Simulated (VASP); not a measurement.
# Fe (R-3m) in VASP: further runs

The runs below take Fe through single point, with PBE.

Program: VASP 6.6.1. These are calculated values, not measurements. Logs are shortened: lines on timing, memory, paths and dates and some standing lists are left out, and cuts for length are marked.

### 1 The structure

The structure is trigonal, space group R-3m (No. 166). The conventional cell has a = 2.694 Å, b = 2.694 Å, c = 19.527 Å, α = 90.00°, β = 90.00°, γ = 120.00°. Around Fe (site symmetry -3m) lie 12 Fe at 2.67 to 2.69 Å. Around Fe (site symmetry 3m) lie 12 Fe at 2.67 to 2.69 Å.

The cell was built by a generator and needn't be a form met in nature.

### 2 Single point, PBE, collinear spin, typed start

The input, INCAR:

```
PREC = Accurate
ENCUT = 520
EDIFF = 1E-6
ISMEAR = 0
SIGMA = 0.1
LREAL = False
LASPH = True
NELM = 150
ALGO = Fast
ISIF = 2
LWAVE = False
LCHARG = False
ISPIN = 2
MAGMOM = 4 4 4
LORBIT = 11
LMAXMIX = 4
GGA = PE
NBANDS = 23
```

The input, KPOINTS:

```
Automatic mesh
0
Gamma
  9 9 9
```

The input, POSCAR:

```
Fe
1.0
    1.3468281577      0.7775915994      6.5091359760
   -1.3468281577      0.7775915994      6.5091359760
    0.0000000000     -1.5551831988      6.5091359760
Fe
3
Direct
    0.0000000000      0.0000000000      0.0000000000
    0.2222200000      0.2222200000      0.2222200000
    0.7777800000      0.7777800000      0.7777800000
```

Potentials or basis: VASP PAW PBE potentials, release 64 (Fe).

Started as:

```bash
cat potpaw_PBE.64/Fe/POTCAR > POTCAR
mpirun -np 1 vasp_std > vasp.out
```

OUTCAR:

```text
PREC = Accurate
   ENCUT = 520
   EDIFF = 1E-6
   ISMEAR = 0
   LREAL = False
   LASPH = True
   NELM = 150
   ISIF = 2
   ISPIN = 2
   LORBIT = 11
   GGA = PE

 ion  position               nearest neighbor table
   1  0.000  0.000  0.000-   3 2.67   2 2.67   3 2.67   3 2.67   2 2.67   2 2.67
   2  0.222  0.222  0.222-   3 2.67   3 2.67   3 2.67   1 2.67   1 2.67   1 2.67
   3  0.778  0.778  0.778-   2 2.67   2 2.67   2 2.67   1 2.67   1 2.67   1 2.67

  LATTYP: Found a trigonal (rhomboedric) cell.
 ALAT       =     6.6923423355
 COS(alpha) =     0.9189975651

  Lattice vectors:

 A1 = (   1.3468281577,   0.7775915994,   6.5091359760)
 A2 = (  -1.3468281577,   0.7775915994,   6.5091359760)
 A3 = (   0.0000000000,  -1.5551831988,   6.5091359760)

Analysis of symmetry for initial positions (statically):
=====================================================================
 Subroutine PRICEL returns:
 Original cell was already a primitive cell.

 Routine SETGRP: Setting up the symmetry group for a
 trigonal (rhombohedral) supercell.

 Subroutine GETGRP returns: Found 12 space group operations
 (whereof 12 operations were pure point group operations)
 out of a pool of 12 trial point group operations.

The static configuration has the point symmetry D_3d.

Analysis of symmetry for dynamics (positions and initial velocities):
=====================================================================
 Subroutine PRICEL returns:
 Original cell was already a primitive cell.

 Routine SETGRP: Setting up the symmetry group for a
 trigonal (rhombohedral) supercell.

 Subroutine GETGRP returns: Found 12 space group operations
 (whereof 12 operations were pure point group operations)
 out of a pool of 12 trial point group operations.

The dynamic configuration has the point symmetry D_3d.

Analysis of structural, dynamic, and magnetic symmetry:
=====================================================================
 Subroutine PRICEL returns:
 Original cell was already a primitive cell.

 Routine SETGRP: Setting up the symmetry group for a
 trigonal (rhombohedral) supercell.

 Subroutine GETGRP returns: Found 12 space group operations
 (whereof 12 operations were pure point group operations)
 out of a pool of 12 trial point group operations.

The overall configuration has the point symmetry D_3d.

 Subroutine INISYM returns: Found 12 space group operations
 (whereof 12 operations are pure point group operations),
 and found     1 'primitive' translations

----------------------------------------------------------------------------------------
[... 124 lines left out ...]
   LEPSILON=     F    determine dielectric tensor
   LRPA    =     F    only Hartree local field effects (RPA)
 spin polarized calculation
 RMM-DIIS sequential band-by-band and
 Gauss-broadening in eV      SIGMA  =   0.10
  energy-cutoff  :      520.00
  volume of cell :       40.90
 maximum number of plane-waves:      1116
 NGX is ok and might be reduce to    50
   NGX = 25   NGY = 25   NGZ = 25

 number of electron      24.0000000 magnetization      12.0000000

 number of electron      24.0000001 magnetization       8.3367514

 Free energy of the ion-electron system (eV)
  ---------------------------------------------------
  ext. energy  EPLUGINS =         0.00000000
  ---------------------------------------------------
  free energy    TOTEN  =       -23.87483510 eV

  energy without entropy =      -23.85501734  energy(sigma->0) =      -23.86492622

 E-fermi :   4.5539     XC(G=0): -12.1046

 val. band max:        4.5538328529   @ k =  -0.1111   0.1111   0.1111
 cond. band min:       4.5551530492   @ k =   0.4444   0.2222   0.2222
 fundamental gap:      0.0013201964
 Fermi energy:         4.5538699792

 spin component 1

 k-point     1 :       0.0000    0.0000    0.0000
  band No.  band energies     occupation
      1      -3.3383      1.00000
      2      -0.4495      1.00000
      3      -0.4380      1.00000
      4       1.8919      1.00000
      5       1.8919      1.00000
      6       2.0274      1.00000
[... 613 lines left out ...]
     22      15.0435      0.00000
     23      17.1724      0.00000

 [... further k-points ...]

 spin component 2

 k-point     1 :       0.0000    0.0000    0.0000
  band No.  band energies     occupation
      1      -3.0869      1.00000
      2       0.2049      1.00000
      3       0.2131      1.00000
      4       3.9147      1.00000
      5       3.9242      1.00000
      6       4.5511      0.51561
[... 613 lines left out ...]
     22      16.1197      0.00000
     23      17.6823      0.00000

 [... further k-points ...]

------------------------ aborting loop because EDIFF is reached ----------------------------------------

  FORCE on cell =-STRESS in cart. coord.  units (eV):
  Direction    XX          YY          ZZ          XY          YZ          ZX
  --------------------------------------------------------------------------------------
  -------------------------------------------------------------------------------------
  Total       -4.0595728     -4.0595728     -2.9392562      0.0000000      0.0000000     -0.0000000
  in kB     -159.0203032   -159.0203032   -115.1356163      0.0000000      0.0000000     -0.0000000
  external PRESSURE =    -144.3920742 kB  Pullay stress =       0.0000000 kB

 VOLUME and BASIS-vectors are now :
 -----------------------------------------------------------------------------
  energy-cutoff  :      520.00
  volume of cell :       40.90
      direct lattice vectors                 reciprocal lattice vectors
     1.346828158  0.777591599  6.509135976     0.371242610  0.214337021  0.051210074
    -1.346828158  0.777591599  6.509135976    -0.371242610  0.214337021  0.051210074
     0.000000000 -1.555183199  6.509135976     0.000000000 -0.428674041  0.051210074

 POSITION                                       TOTAL-FORCE (eV/Angst)
 -----------------------------------------------------------------------------------
      0.00000      0.00000      0.00000         0.000000      0.000000      0.000000
      0.00000      0.00000      4.33938         0.000000     -0.000000     -0.006540
      0.00000      0.00000     15.18803         0.000000     -0.000000      0.006540
 -----------------------------------------------------------------------------------
    total drift:                               -0.000000     -0.000000      0.000000

  FREE ENERGIE OF THE ION-ELECTRON SYSTEM (eV)
  ---------------------------------------------------
  free  energy   TOTEN  =       -23.8748351001 eV

  energy  without entropy=      -23.8550173401  energy(sigma->0) =      -23.86492622

 total charge

# of ion       s       p       d       tot
------------------------------------------
    1        0.431   0.406   6.112   6.949
    2        0.431   0.409   6.108   6.947
    3        0.431   0.409   6.108   6.947
--------------------------------------------------
tot          1.292   1.223  18.328  20.843

 magnetization (x)

# of ion       s       p       d       tot
------------------------------------------
    1       -0.012  -0.037   2.818   2.769
    2       -0.011  -0.038   2.844   2.795
    3       -0.011  -0.038   2.844   2.795
--------------------------------------------------
tot         -0.033  -0.114   8.506   8.359
```

stdout:

```text
POSCAR found type information on POSCAR Fe
 POSCAR found :  1 types and       3 ions
 scaLAPACK will be used
 LDA part: xc-table for (Slater+PW92), standard interpolation
 POSCAR, INCAR and KPOINTS ok, starting setup
 FFT: planning ... GRIDC
 FFT: planning ... GRID_SOFT
 FFT: planning ... GRID
 WAVECAR not read
 entering main loop
```

Run time: 8 min. Hardware: 1 thread of Intel Xeon Platinum 8488C (Sapphire Rapids), shared host; peak memory 0.49 GiB.

What came out:

```
Free energy                                           : -23.8748 eV
Pressure                                              : -14.4 GPa
Largest force                                         : 0.007 eV/Å
Band gap on the k mesh                                : none (metal or under the smearing width)
Net moment                                            : 8.34 μB per cell
Site moments                                          : Fe +2.77, +2.79 μB
Valence electrons inside the program's atomic spheres : Fe 6.95
```

Forces in eV/Å, atoms in the order of the input:
```
Fe   0.000  0.000  0.000
Fe   0.000  0.000 -0.007
Fe   0.000  0.000  0.007
```

### 3 Single point, PBE, collinear spin, typed start

This run uses another cell than the first one, of 12.00 Å³/atom, 0.880 times its volume.

The input, INCAR:

```
PREC = Accurate ; ENCUT = 520
EDIFF = 1E-6 ; ISMEAR = 0
SIGMA = 0.1 ; LREAL = F
LASPH = T ; NELM = 150
ALGO = Normal ; ISIF = 2
LWAVE = F ; LCHARG = T
ISPIN = 2 ; MAGMOM = 3.1 3.13 3.13
LORBIT = 11 ; LMAXMIX = 4
GGA = PE ; LELF = T
LVHAR = T ; NBANDS = 23
```

The input, KPOINTS:

```
regular mesh
0
Gamma
  9 9 9
```

The input, POSCAR:

```
Fe
1.0
    1.2617030621      0.7284446025      6.5277623106
   -1.2617030621      0.7284446025      6.5277623106
    0.0000000000     -1.4568892051      6.5277623106
Fe
3
Direct
    0.0000000000      0.0000000000      0.0000000000
    0.2222621843      0.2222621843      0.2222621843
    0.7777378157      0.7777378157      0.7777378157
```

Potentials or basis: VASP PAW PBE potentials, release 64 (Fe).

Started as:

```bash
cat potpaw_PBE.64/Fe/POTCAR > POTCAR
mpirun -np 1 vasp_std > vasp.out
```

OUTCAR:

```text
PREC = Accurate
   ENCUT = 520
   EDIFF = 1E-6
   ISMEAR = 0
   LREAL = F
   LASPH = T
   NELM = 150
   ISIF = 2
   ISPIN = 2
   LORBIT = 11
   GGA = PE

 ion  position               nearest neighbor table
   1  0.000  0.000  0.000-   3 2.62   3 2.62   2 2.62   2 2.62   3 2.62   2 2.62
   2  0.222  0.222  0.222-   1 2.62   1 2.62   1 2.62   3 2.62   3 2.62   3 2.62
   3  0.778  0.778  0.778-   1 2.62   1 2.62   1 2.62   2 2.62   2 2.62   2 2.62

  LATTYP: Found a trigonal (rhomboedric) cell.
 ALAT       =     6.6883635472
 COS(alpha) =     0.9288287543

  Lattice vectors:

[... 1471 lines left out ...]
  energy-cutoff  :      520.00
  volume of cell :       36.00
      direct lattice vectors                 reciprocal lattice vectors
     1.261703062  0.728444602  6.527762311     0.396289757  0.228797998  0.051063951
    -1.261703062  0.728444602  6.527762311    -0.396289757  0.228797998  0.051063951
     0.000000000 -1.456889205  6.527762311     0.000000000 -0.457595996  0.051063951

 POSITION                                       TOTAL-FORCE (eV/Angst)
 -----------------------------------------------------------------------------------
      0.00000      0.00000      0.00000         0.000000      0.000000      0.000000
      0.00000     -0.00000      4.35262        -0.000000     -0.000000      0.007660
      0.00000     -0.00000     15.23066        -0.000000      0.000000     -0.007660
 -----------------------------------------------------------------------------------
    total drift:                               -0.000000      0.000000      0.000000

  FREE ENERGIE OF THE ION-ELECTRON SYSTEM (eV)
  ---------------------------------------------------
  free  energy   TOTEN  =       -24.2133804709 eV

  energy  without entropy=      -24.2007748011  energy(sigma->0) =      -24.20707764

 total charge

# of ion       s       p       d       tot
------------------------------------------
    1        0.474   0.489   6.210   7.173
    2        0.474   0.491   6.205   7.170
    3        0.474   0.491   6.205   7.170
--------------------------------------------------
tot          1.422   1.472  18.619  21.512

 magnetization (x)

# of ion       s       p       d       tot
------------------------------------------
    1       -0.016  -0.039   2.590   2.535
    2       -0.017  -0.042   2.596   2.537
    3       -0.017  -0.042   2.596   2.537
--------------------------------------------------
tot         -0.049  -0.123   7.782   7.610
```

OSZICAR:

```text
N       E                     dE             d eps       ncg     rms          rms(c)
DAV:   1     0.149374429428E+03    0.14937E+03   -0.10531E+04  8052   0.134E+03
DAV:   2    -0.202579799336E+02   -0.16963E+03   -0.15736E+03  7820   0.264E+02
DAV:   3    -0.267172945835E+02   -0.64593E+01   -0.60299E+01  9395   0.741E+01
DAV:   4    -0.267733676119E+02   -0.56073E-01   -0.56039E-01  9080   0.704E+00
DAV:   5    -0.267739681338E+02   -0.60052E-03   -0.60051E-03  9493   0.566E-01    0.191E+01
DAV:   6    -0.243349922647E+02    0.24390E+01   -0.17535E+01  8702   0.691E+01    0.130E+01
DAV:   7    -0.242927380149E+02    0.42254E-01   -0.21203E+00  9305   0.245E+01    0.718E+00
DAV:   8    -0.250950132811E+02   -0.80228E+00   -0.42685E+00  9937   0.379E+01    0.137E+01
DAV:   9    -0.242127948483E+02    0.88222E+00   -0.20515E+00 10037   0.290E+01    0.307E+00
DAV:  10    -0.242056953509E+02    0.70995E-02   -0.10723E-01  9453   0.338E+00    0.141E+00
DAV:  11    -0.242110730213E+02   -0.53777E-02   -0.58785E-03  9970   0.122E+00    0.573E-01
DAV:  12    -0.242134444920E+02   -0.23715E-02   -0.71577E-03 11809   0.153E+00    0.192E-01
DAV:  13    -0.242133690143E+02    0.75478E-04   -0.66146E-04 10860   0.412E-01    0.482E-02
DAV:  14    -0.242133785214E+02   -0.95070E-05   -0.34911E-05  9923   0.736E-02    0.251E-02
DAV:  15    -0.242133807840E+02   -0.22626E-05   -0.45635E-06  9430   0.345E-02    0.112E-02
DAV:  16    -0.242133804709E+02    0.31314E-06   -0.57356E-07  4961   0.929E-03
   1 F= -.24213380E+02 E0= -.24207078E+02  d E =-.126057E-01  mag=     7.6345
```

It took 8.5 min on 1 thread of Intel Xeon Platinum 8488C (Sapphire Rapids), shared host; peak memory 0.48 GiB.

Results:

* Free energy: -24.2134 eV
* Pressure: -0.3 GPa
* Largest force: 0.008 eV/Å
* Band gap on the k mesh: none (metal or under the smearing width)
* Net moment: 7.63 μB per cell
* Site moments: Fe +2.54 μB
* Valence electrons inside the program's atomic spheres: Fe 7.17

Forces on the atoms (eV/Å):
```
Fe   0.000  0.000  0.000
Fe   0.000  0.000  0.008
Fe   0.000  0.000 -0.008
```

Levels at points of the mesh, in eV from the Fermi level:
Spin up:
| k point | band 13 | band 14 | band 15 | band 16 | band 17 | band 18 | band 19 | band 20 |
| --- | --- | --- | --- | --- | --- | --- | --- | --- |
| (0.00, 0.00, 0.00) | -1.54 | -1.54 | -0.93 | -0.93 | -0.82 | -0.82 | 9.35 | 9.37 |
Spin down:
| k point | band 6 | band 7 | band 8 | band 9 | band 10 | band 11 |
| --- | --- | --- | --- | --- | --- | --- |
| (0.00, 0.00, 0.00) | -0.49 | 0.00 | 0.00 | 0.10 | 0.10 | 0.27 |

### 4 Single point, PBE

The input, INCAR:

```
SYSTEM = Fe
  PREC = Accurate
  ENCUT = 520
  EDIFF = 1E-7
  ISMEAR = 0
  SIGMA = 0.1
  LREAL = .False.
  LASPH = .True.
  NELM = 100
  ALGO = Fast
  ISIF = 2
  LWAVE = .False.
  LCHARG = .False.
  GGA = PE
  NBANDS = 33
```

The input, KPOINTS:

```
regular mesh
0
Gamma
  9 9 9
  0 0 0
```

The input, POSCAR:

```
Fe
1.0
    4.8521347132      2.8013812828      0.8107723232
   -4.8521347132      2.8013812828      0.8107723232
    0.0000000000     -5.6027625656      0.8107723232
Fe
6
Direct
    0.4684546466      0.2225276689      0.0669661479
    0.0669661479      0.4684546466      0.2225276689
    0.2225276689      0.0669661479      0.4684546466
    0.5315453534      0.7774723311      0.9330338521
    0.9330338521      0.5315453534      0.7774723311
    0.7774723311      0.9330338521      0.5315453534
```

Started as:

```bash
cat potpaw_PBE.64/Fe/POTCAR > POTCAR
mpirun -np 1 vasp_std > vasp.out
```

Run time: 13 min. Hardware: 1 thread of Intel Xeon Platinum 8259CL at 2.50GHz (Skylake/Cascade Lake), shared host; peak memory 0.38 GiB.

Results (log left out):

```yaml
Free_energy: -46.8178 eV
Pressure: -0.7 GPa
Largest_force: 0.025 eV/Å
Band_gap_on_the_k_mesh: none (metal or under the smearing width)
```

Forces on the atoms (eV/Å):
```
Fe   0.015  0.008 -0.019
Fe  -0.014  0.009 -0.019
Fe   0.000 -0.017 -0.019
Fe  -0.015 -0.008  0.019
Fe   0.014 -0.009  0.019
Fe   0.000  0.017  0.019
```

Levels at points of the mesh, in eV from the Fermi level:
```
           k point  band 23  band 24  band 25  band 26  band 27  band 28
(0.00, 0.00, 0.00)    -0.50    -0.38    -0.38     0.50     0.50     0.57
```

Caveat: the run has no spin polarisation. Spin polarisation is off, so any magnetic state and its effect on volume and gap are missing.

### 5 Single point, PBE, collinear spin, typed start

The input, INCAR:

```
SYSTEM = Fe
ALGO = Fast
EDIFF = 1E-6
ENCUT = 520
GGA = PE
ISIF = 2
ISMEAR = 0
ISPIN = 2
LASPH = .TRUE.
LCHARG = .FALSE.
LMAXMIX = 4
LORBIT = 11
LREAL = .FALSE.
LWAVE = .FALSE.
MAGMOM = 0.2 0.2 0.2 0.2 0.2 0.2
NBANDS = 37
NELM = 150
PREC = Accurate
SIGMA = 0.1
```

The input, KPOINTS:

```
k-points
0
G
  6 6 6
  0 0 0
```

The input, POSCAR:

```
Fe
1.0
    4.8494446827      2.7998281930      0.8115956779
   -4.8494446827      2.7998281930      0.8115956779
    0.0000000000     -5.5996563860      0.8115956777
Fe
6
Direct
    0.4685452396      0.2229549229      0.0672349605
    0.0672349605      0.4685452396      0.2229549229
    0.2229549229      0.0672349605      0.4685452396
    0.5314547604      0.7770450771      0.9327650395
    0.9327650395      0.5314547604      0.7770450771
    0.7770450771      0.9327650395      0.5314547604
```

Started as:

```bash
cat potpaw_PBE.64/Fe/POTCAR > POTCAR
mpirun -np 1 vasp_std > vasp.out
```

Run time: 6 min. Hardware: 1 thread of Intel Xeon Platinum 8488C (Sapphire Rapids), shared host; peak memory 0.38 GiB.

Results (log left out):

```
Free energy                                           : -46.8293 eV
Pressure                                              : -0.7 GPa
Largest force                                         : 0.011 eV/Å
Band gap on the k mesh                                : none (metal or under the smearing width)
Net moment                                            : 0.01 μB per cell
Valence electrons inside the program's atomic spheres : Fe 7.48
```

Forces on the atoms (eV/Å):
```
Fe  -0.007 -0.009 -0.002
Fe   0.011 -0.001 -0.002
Fe  -0.004  0.010 -0.002
Fe   0.007  0.009  0.002
Fe  -0.011  0.001  0.002
Fe   0.004 -0.010  0.002
```

Stress tensor (GPa, compression positive):
```
-0.77  0.00  0.00
 0.00 -0.77  0.00
 0.00  0.00 -0.56
```

Levels at points of the mesh, in eV from the Fermi level:
Spin up:
```
           k point  band 22  band 23  band 24  band 25  band 26  band 27
(0.00, 0.00, 0.00)    -0.94    -0.52    -0.40    -0.40     0.48     0.48
(0.50, 0.00, 0.00)    -0.14     0.20     0.32     0.49     0.77     0.92
(0.50, 0.50, 0.00)    -0.70    -0.62    -0.48    -0.06     0.02     0.30
(0.50, 0.50, 0.50)     0.04     0.06     0.06     0.56     0.56     0.94
```
Spin down:
| k point | band 21 | band 22 | band 23 | band 24 | band 25 | band 26 | band 27 | band 28 |
| --- | --- | --- | --- | --- | --- | --- | --- | --- |
| (0.00, 0.00, 0.00) | -0.94 | -0.94 | -0.52 | -0.40 | -0.40 | 0.48 | 0.48 | 0.55 |
| (0.50, 0.00, 0.00) | -0.22 | -0.14 | 0.20 | 0.32 | 0.50 | 0.77 | 0.93 | 1.06 |
| (0.50, 0.50, 0.00) | -0.78 | -0.70 | -0.62 | -0.48 | -0.06 | 0.02 | 0.30 | 0.59 |
| (0.50, 0.50, 0.50) | -0.05 | 0.04 | 0.06 | 0.06 | 0.56 | 0.56 | 0.94 | 0.98 |

Caveat: the k mesh is coarse (spacing up to 0.45 Å⁻¹), so the values aren't converged.

### 6 Overview

| spin | cell | k mesh | mesh quality | gap on the mesh (eV) | pressure (GPa) | moment (μB) | largest force (eV/Å) |
| --- | --- | --- | --- | --- | --- | --- | --- |
| collinear, typed start | R-3m, 13.63 Å³/atom | 9 × 9 × 9 | not flagged | none | -14.4 | 8.34 | 0.01 |
| collinear, typed start | R-3m, 12.0 Å³/atom | 9 × 9 × 9 | not flagged | none | -0.3 | 7.63 | 0.01 |
| off | R-3, 11.02 Å³/atom | 9 × 9 × 9 | not flagged | none | -0.7 | - | 0.03 |
| collinear, typed start | R-3, 11.02 Å³/atom | 6 × 6 × 6 | coarse | none | -0.7 | 0.01 | 0.01 |

Alike in all rows: task single point; level PBE; potentials or basis VASP PAW PBE potentials, release 64 (Fe); cutoff (eV) 520; smearing gaussian 0.1 eV.

Caveats: some runs use coarse meshes.

Total energies depend on the potentials used, so only differences within one code and one set of settings carry meaning.
